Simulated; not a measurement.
Geometry optimisation: input, command and trajectory.

```yaml
crystal:
  lattice:
    - [-3.1463063028, 3.1463063028, 6.2001056796]
    - [3.1463063028, -3.1463063028, 6.2001056796]
    - [3.1463063028, 3.1463063028, -6.2001056796]
  atoms:
    - { symbol: Na, position: [0.0, 0.0, 0.0] }
    - { symbol: Na, position: [0.75, 0.25, 0.5] }
    - { symbol: Bi, position: [0.5, 0.5, 0.0] }
    - { symbol: Bi, position: [0.25, 0.75, 0.5] }
    - { symbol: Br, position: [0.375, 0.3824, 0.5074] }
    - { symbol: Br, position: [0.6176, 0.125, 0.9926] }
    - { symbol: Br, position: [0.875, 0.8676, 0.4926] }
    - { symbol: Br, position: [0.1324, 0.625, 0.0074] }
basis:
  ecutwfc: 420
kpoints:
  mp_grid: { grid: [4, 4, 4] }
hamiltonian:
  xc: pbe
scf:
  occupations: { method: gaussian, width: 0.1 }
  lower_state_search: "off"
output:
  forces: true
  stress: true
  eigenvalues: true
relax:
  adjacent_minimum: "off"
  f_tol: 0.04
  max_steps: 70
  cell: { stress_tol: 0.4 }
```

```bash
dft run input.yaml --threads 1 --pin off --max-ram 2560MiB --backend cpu --events-out ev --progress --plain --runs-dir out
```

These are results of an electronic-structure code, DFT PBE, scalar-relativistic, plane waves, PAW, not measurements.

Of 21 frames 10 are shown, positions in Å and forces in eV/Å; the SCF threshold varies from step to step. Steps run on the plane waves of an earlier cell, with a Pulay correction in the pressure. The basis is chosen afresh for the last frame, the zero of the energies, and at times for earlier ones too; energy and pressure step there, also at an unchanged geometry. Here that happened at steps 5 (-2 meV/atom, 0.1 GPa), 19 (-5 meV/atom, 0.4 GPa); the frames before carry an error of that size. The mark taken_back stands on steps that the optimiser undid.

```xyz
8
Lattice="-3.1463 3.1463 6.2001 3.1463 -3.1463 6.2001 3.1463 3.1463 -6.2001" Properties=species:S:1:pos:R:3:forces:R:3 pbc="T T T" step=1 free_energy_over_end_meV_per_atom=561.13 pressure_GPa=13.09
Na    0.0000    0.0000    0.0000    0.0000    0.0000    0.0000
Na    0.0000    3.1463    3.1001    0.0000    0.0000    0.0000
Bi    0.0000    0.0000    6.2001    0.0000    0.0000    0.0000
Bi    3.1463    0.0000    3.1001    0.0000    0.0000    0.0000
Br    1.6197    1.5732    1.5500   -2.1395    0.0000    0.0000
Br    1.5732    4.6729   -1.5500    0.0000    2.1395    0.0000
Br    1.5266    1.5732    7.7501    2.1395    0.0000    0.0000
Br    1.5732   -1.5266    4.6501    0.0000   -2.1395    0.0000
8
Lattice="-3.3848 3.3848 6.6310 3.3848 -3.3848 6.6310 3.3848 3.3848 -6.6310" Properties=species:S:1:pos:R:3:forces:R:3 pbc="T T T" step=3 free_energy_over_end_meV_per_atom=161.04 pressure_GPa=1.67
Na    0.0000    0.0000    0.0000    0.0000    0.0000    0.0000
Na    0.0000    3.3848    3.3155    0.0000    0.0000    0.0000
Bi    0.0000    0.0000    6.6310    0.0000    0.0000    0.0000
Bi    3.3848    0.0000    3.3155    0.0000    0.0000    0.0000
Br    1.4919    1.6924    1.6578   -0.1891    0.0000    0.0000
Br    1.6924    5.2777   -1.6578    0.0000    0.1891    0.0000
Br    1.8929    1.6924    8.2888    0.1891    0.0000    0.0000
Br    1.6924   -1.8929    4.9733    0.0000   -0.1891    0.0000
8
Lattice="-3.4707 3.4707 6.6661 3.4707 -3.4707 6.6661 3.4707 3.4707 -6.6661" Properties=species:S:1:pos:R:3:forces:R:3 pbc="T T T" step=5 free_energy_over_end_meV_per_atom=143.96 pressure_GPa=0.41
Na    0.0000    0.0000    0.0000    0.0000    0.0000    0.0000
Na    0.0000    3.4707    3.3331    0.0000    0.0000    0.0000
Bi    0.0000    0.0000    6.6661    0.0000    0.0000    0.0000
Bi    3.4707    0.0000    3.3331    0.0000    0.0000    0.0000
Br    1.4996    1.7353    1.6665   -0.0313    0.0000    0.0000
Br    1.7353    5.4418   -1.6665    0.0000    0.0313    0.0000
Br    1.9711    1.7353    8.3327    0.0313    0.0000    0.0000
Br    1.7353   -1.9711    4.9996    0.0000   -0.0313    0.0000
8
Lattice="-3.6653 3.6653 6.2273 3.6653 -3.6653 6.2273 3.6653 3.6653 -6.2273" Properties=species:S:1:pos:R:3:forces:R:3 pbc="T T T" step=8 free_energy_over_end_meV_per_atom=135.11 pressure_GPa=-0.66
Na    0.0000    0.0000    0.0000    0.0000    0.0000    0.0000
Na    0.0000    3.6653    3.1136    0.0000    0.0000    0.0000
Bi    0.0000    0.0000    6.2273    0.0000    0.0000    0.0000
Bi    3.6653    0.0000    3.1136    0.0000    0.0000    0.0000
Br    1.5575    1.8326    1.5568    0.0484    0.0000    0.0000
Br    1.8326    5.7731   -1.5568    0.0000   -0.0484    0.0000
Br    2.1078    1.8326    7.7841   -0.0484    0.0000    0.0000
Br    1.8326   -2.1078    4.6705    0.0000    0.0484    0.0000
8
Lattice="-3.8258 3.8258 5.6315 3.8258 -3.8258 5.6315 3.8258 3.8258 -5.6315" Properties=species:S:1:pos:R:3:forces:R:3 pbc="T T T" step=10 free_energy_over_end_meV_per_atom=120.37 pressure_GPa=-1.22
Na    0.0000    0.0000    0.0000    0.0000    0.0000    0.0000
Na    0.0000    3.8258    2.8157    0.0000    0.0000    0.0000
Bi    0.0000    0.0000    5.6315    0.0000    0.0000    0.0000
Bi    3.8258    0.0000    2.8157    0.0000    0.0000    0.0000
Br    1.6176    1.9129    1.4079    0.1516    0.0000    0.0000
Br    1.9129    6.0340   -1.4079    0.0000   -0.1516    0.0000
Br    2.2082    1.9129    7.0393   -0.1516    0.0000    0.0000
Br    1.9129   -2.2082    4.2236    0.0000    0.1516    0.0000
8
Lattice="-3.8484 3.8484 5.0287 3.8484 -3.8484 5.0287 3.8484 3.8484 -5.0287" Properties=species:S:1:pos:R:3:forces:R:3 pbc="T T T" step=12 free_energy_over_end_meV_per_atom=82.68 pressure_GPa=-0.43
Na    0.0000    0.0000    0.0000    0.0000    0.0000    0.0000
Na    0.0000    3.8484    2.5143    0.0000    0.0000    0.0000
Bi    0.0000    0.0000    5.0287    0.0000    0.0000    0.0000
Bi    3.8484    0.0000    2.5143    0.0000    0.0000    0.0000
Br    1.7003    1.9242    1.2572    0.0076    0.0000    0.0000
Br    1.9242    5.9965   -1.2572    0.0000   -0.0076    0.0000
Br    2.1481    1.9242    6.2858   -0.0076    0.0000    0.0000
Br    1.9242   -2.1481    3.7715    0.0000    0.0076    0.0000
8
Lattice="-3.9065 3.9065 4.4265 3.9065 -3.9065 4.4265 3.9065 3.9065 -4.4265" Properties=species:S:1:pos:R:3:forces:R:3 pbc="T T T" step=14 free_energy_over_end_meV_per_atom=44.20 pressure_GPa=-0.02
Na    0.0000    0.0000    0.0000    0.0000    0.0000    0.0000
Na    0.0000    3.9065    2.2132    0.0000    0.0000    0.0000
Bi    0.0000    0.0000    4.4265    0.0000    0.0000    0.0000
Bi    3.9065    0.0000    2.2132    0.0000    0.0000    0.0000
Br    1.7484    1.9532    1.1066    0.0639    0.0000    0.0000
Br    1.9532    6.0646   -1.1066    0.0000   -0.0639    0.0000
Br    2.1581    1.9532    5.5331   -0.0639    0.0000    0.0000
Br    1.9532   -2.1581    3.3199    0.0000    0.0639    0.0000
8
Lattice="-4.1603 4.1603 3.7321 4.1603 -4.1603 3.7321 4.1603 4.1603 -3.7321" Properties=species:S:1:pos:R:3:forces:R:3 pbc="T T T" step=17 free_energy_over_end_meV_per_atom=27.57 pressure_GPa=-2.05 taken_back
Na    0.0000    0.0000    0.0000    0.0000    0.0000    0.0000
Na    0.0000    4.1603    1.8660    0.0000    0.0000    0.0000
Bi    0.0000    0.0000    3.7321    0.0000    0.0000    0.0000
Bi    4.1603    0.0000    1.8660    0.0000    0.0000    0.0000
Br    1.9314    2.0802    0.9330    0.2860    0.0000    0.0000
Br    2.0802    6.3892   -0.9330    0.0000   -0.2860    0.0000
Br    2.2289    2.0802    4.6651   -0.2860    0.0000    0.0000
Br    2.0802   -2.2289    2.7990    0.0000    0.2860    0.0000
8
Lattice="-4.0484 4.0484 3.7641 4.0484 -4.0484 3.7641 4.0484 4.0484 -3.7641" Properties=species:S:1:pos:R:3:forces:R:3 pbc="T T T" step=19 free_energy_over_end_meV_per_atom=0.68 pressure_GPa=0.39
Na    0.0000    0.0000    0.0000    0.0000    0.0000    0.0000
Na    0.0000    4.0484    1.8821    0.0000    0.0000    0.0000
Bi    0.0000    0.0000    3.7641    0.0000    0.0000    0.0000
Bi    4.0484    0.0000    1.8821    0.0000    0.0000    0.0000
Br    1.9422    2.0242    0.9410   -0.0309    0.0000    0.0000
Br    2.0242    6.1546   -0.9410    0.0000    0.0309    0.0000
Br    2.1062    2.0242    4.7052    0.0309    0.0000    0.0000
Br    2.0242   -2.1062    2.8231    0.0000   -0.0309    0.0000
8
Lattice="-4.0716 4.0716 3.7580 4.0716 -4.0716 3.7580 4.0716 4.0716 -3.7580" Properties=species:S:1:pos:R:3:forces:R:3 pbc="T T T" step=21 free_energy_over_end_meV_per_atom=0.00 pressure_GPa=0.05
Na    0.0000    0.0000    0.0000    0.0000    0.0000    0.0000
Na    0.0000    4.0716    1.8790    0.0000    0.0000    0.0000
Bi    0.0000    0.0000    3.7580    0.0000    0.0000    0.0000
Bi    4.0716    0.0000    1.8790    0.0000    0.0000    0.0000
Br    1.9549    2.0358    0.9395    0.0075    0.0000    0.0000
Br    2.0358    6.1882   -0.9395    0.0000   -0.0075    0.0000
Br    2.1167    2.0358    4.6976   -0.0075    0.0000    0.0000
Br    2.0358   -2.1167    2.8185    0.0000    0.0075    0.0000
```

The start puts this composition into another compound's structure type, which needn't suit it. At the end the space group is I-42d (tolerance 0.05 Å).

The run took 6.4 min on 1 thread of Arm Neoverse V1, with other jobs on the host, peak memory 0.59 GiB.

The k mesh is coarse. Spin–orbit coupling is left out, which can shift energies with elements as heavy as these.